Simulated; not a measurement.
Is this Ga5As3P2 stable against decomposition?

Theory: DFT PBE, scalar-relativistic, plane waves, PAW. Settings: cutoff 420 eV, Γ-centred meshes spaced at most about 0.3 Å⁻¹ (2π included), Gaussian smearing. No spin polarisation.

Energies over the elements count from the elements' standard structures at the same level, with no fitted energy shifts. The references include black phosphorus.

Temperature and zero-point effects are left out. The reference forms of As and P are held partly by dispersion forces, which this level lacks.

The competitors are the elements and 5 reference phases of this chemical system (from databases or known types: AsP, Ga2AsP, Ga3As, GaAs, GaP), relaxed at the same level; other known phases may be missing.

The candidate was reached from: P and As ordered on zinc blende sites.

```xyz
10
Lattice="-1.9960 1.9960 14.1342 1.9960 -1.9960 14.1342 1.9960 1.9960 -14.1342" Properties=species:S:1:pos:R:3 pbc="T T T"
Ga    0.0000    0.0000   19.7440
Ga    0.0000    0.0000    8.5244
Ga    0.0000    0.0000   25.5694
Ga    0.0000    0.0000   14.1342
Ga    0.0000    0.0000    2.6991
P     0.0000    1.9960   12.7844
P     0.0000    1.9960    1.3499
As    1.9960    0.0000    9.9789
As    1.9960    0.0000    4.1554
As    0.0000    1.9960    7.0671
```

The lowest competing mixture at this composition:

```
phase      space group             source  share of atoms  ΔE_f (eV/atom)
 GaAs  F-43m (No. 216)                COD          0.6000          -0.352
  GaP  F-43m (No. 216)  Materials Project          0.4000          -0.432
```

Task: What are the hull's energy here, the candidate's formation energy and its margin?

Result: The hull lies at -0.384 eV/atom, the weighted sum of the last column. The candidate has -0.377 eV/atom, which is 7 meV/atom above it. The candidate matches no cell in the subsets of the Crystallography Open Database and the Materials Project at hand. That margin is within the range where metastable phases are often made. Whether it is a true minimum wasn't tested by phonons.
